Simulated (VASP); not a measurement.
**AlAs in VASP 6.6.1, single-point calculation**

INCAR

```
LCHARG = .FALSE.
NBANDS = 28
NSW = 0
EDIFF = 1E-7
SIGMA = 0.02
PREC = Accurate
ISIF = 2
ISMEAR = -1
LASPH = .TRUE.
LREAL = .FALSE.
LWAVE = .FALSE.
IBRION = -1
ENCUT = 520
NELM = 120
GGA = PE
```

KPOINTS

```
KPOINTS created by Atomic Simulation Environment
0
Gamma
8 8 8
0 0 0
```

POSCAR

```
Al As
 1.0000000000000000
     0.0283892464000000    2.8389246378999999    2.8389246378999999
     2.8389246378999999    0.0283892464000000    2.8389246378999999
     2.8389246378999999    2.8389246378999999    0.0283892464000000
 Al  As
   1   1
Cartesian
  0.0041395093027424  0.0041395093027424  0.0041395093027424
  1.4224201212472576  1.4224201212472576  1.4224201212472574
```

The recommended PBE PAW datasets give the neutral cell 8 valence electrons.

Command

```
mpirun -np 1 vasp_std
```

Q: Predict the outcome of this run.

A: It converged. Results: gap between bands v and c on the k mesh 1.37 eV; least direct gap on the k mesh 2.05 eV; pressure 3.3 GPa. Band v is the last that the valence electrons fill when counted band by band, and c is the next.

OSZICAR

```
N       E                     dE             d eps       ncg     rms          rms(c)
DAV:   1     0.172895497287E+02    0.17290E+02   -0.25471E+03  3640   0.214E+02
DAV:   2    -0.869255726574E+01   -0.25982E+02   -0.24704E+02  4644   0.558E+01
DAV:   3    -0.958447134069E+01   -0.89191E+00   -0.88520E+00  4564   0.874E+00
DAV:   4    -0.959082993960E+01   -0.63586E-02   -0.63572E-02  4328   0.817E-01
DAV:   5    -0.959091639138E+01   -0.86452E-04   -0.86450E-04  4404   0.871E-02    0.324E+00
DAV:   6    -0.939942490979E+01    0.19149E+00   -0.20434E-01  4124   0.823E-01    0.191E+00
DAV:   7    -0.936474312161E+01    0.34682E-01   -0.11037E-01  4392   0.688E-01    0.652E-01
DAV:   8    -0.936565579544E+01   -0.91267E-03   -0.81577E-03  4080   0.215E-01    0.766E-02
DAV:   9    -0.936583541061E+01   -0.17962E-03   -0.24314E-04  4532   0.433E-02    0.469E-02
DAV:  10    -0.936592036636E+01   -0.84956E-04   -0.48660E-05  4044   0.170E-02    0.194E-02
DAV:  11    -0.936594390532E+01   -0.23539E-04   -0.22400E-05  4240   0.120E-02    0.910E-03
DAV:  12    -0.936594395555E+01   -0.50230E-07   -0.11796E-06  4436   0.315E-03    0.230E-03
DAV:  13    -0.936594400123E+01   -0.45685E-07   -0.47078E-08  4160   0.599E-04
   1 F= -.93659440E+01 E0= -.93659440E+01  d E =-.136653E-12
```

Standard output (part)

```
POSCAR found type information on POSCAR AlAs
 POSCAR found :  2 types and       2 ions
 LDA part: xc-table for (Slater+PW92), standard interpolation
 POSCAR, INCAR and KPOINTS ok, starting setup
 WAVECAR not read
 entering main loop
```

On sound settings PBE gives a gap of 1.37 eV on its mesh and a pressure of 3.3 GPa for the intended cell.

The VASP run behind this (2 atoms in its input) took 99 s of wall time on one MPI rank of Intel Xeon Platinum 8488C. The host was shared with other jobs, which can slow a run.
